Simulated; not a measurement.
From the elastic tensor of SiAgP to moduli and sound speeds

Level of theory: DFT PBE, scalar-relativistic, plane waves, PAW. Plane waves to 420 eV; Γ-centred k mesh 9×9×9; fixed occupations. No spin polarisation.

The structure is trigonal, space group R3m (No. 160). Conventional cell: a = 3.500 Å, b = 3.500 Å, c = 17.829 Å, α = 90.00°, β = 90.00°, γ = 120.00°. Si (site symmetry 3m) is surrounded by 3 P at 2.28 Å and 1 Ag at 2.43 Å. Around Ag (site symmetry 3m) lie 1 Si at 2.43 Å and 1 P at 2.44 Å. P (site symmetry 3m) has 3 Si at 2.28 Å and 1 Ag at 2.44 Å as nearest neighbours.

This structure is a trial: an element of a database structure was replaced and the cell relaxed, so another structure or a mixture of phases may lie lower.

Relaxed-ion constants (GPa, on the Cartesian axes of the calculation):
C11 = 117.6, C12 = 22.0, C13 = 26.1, C14 = 1.9, C22 = 117.6, C23 = 26.1, C24 = -1.9, C33 = 247.8, C44 = 10.8, C55 = 10.8, C56 = 1.9, C66 = 47.8 GPa; the others vanish.

Density 4.396 g/cm³; 3 atoms in 63.06 Å³.

The values that follow are for a polycrystal of randomly turned grains, by Hill's mean where one number stands. In a crystal this anisotropic the Voigt and Reuss bounds lie far apart, so Hill's mean and the sound speeds and Debye temperature from it are rough.

| Property | Result |
| --- | --- |
| Bulk modulus, Voigt / Reuss / Hill | 70.1 / 62.6 / 66.4 GPa |
| Shear modulus, Voigt / Reuss / Hill | 41.1 / 20.7 / 30.9 GPa |
| Young's modulus | 80 GPa |
| Poisson ratio | 0.298 |
| Pugh ratio B/G | 2.15 |
| Universal anisotropy index | 5.04 |
| Longitudinal and transverse sound speeds | 4948 and 2653 m/s |
| Debye temperature from the mean sound speed | 320 K |

Run time: the PBE elastic-constant run behind this (3 atoms in its input) took 6.5 min of wall time on one thread (processor not recorded). The program was a development build.
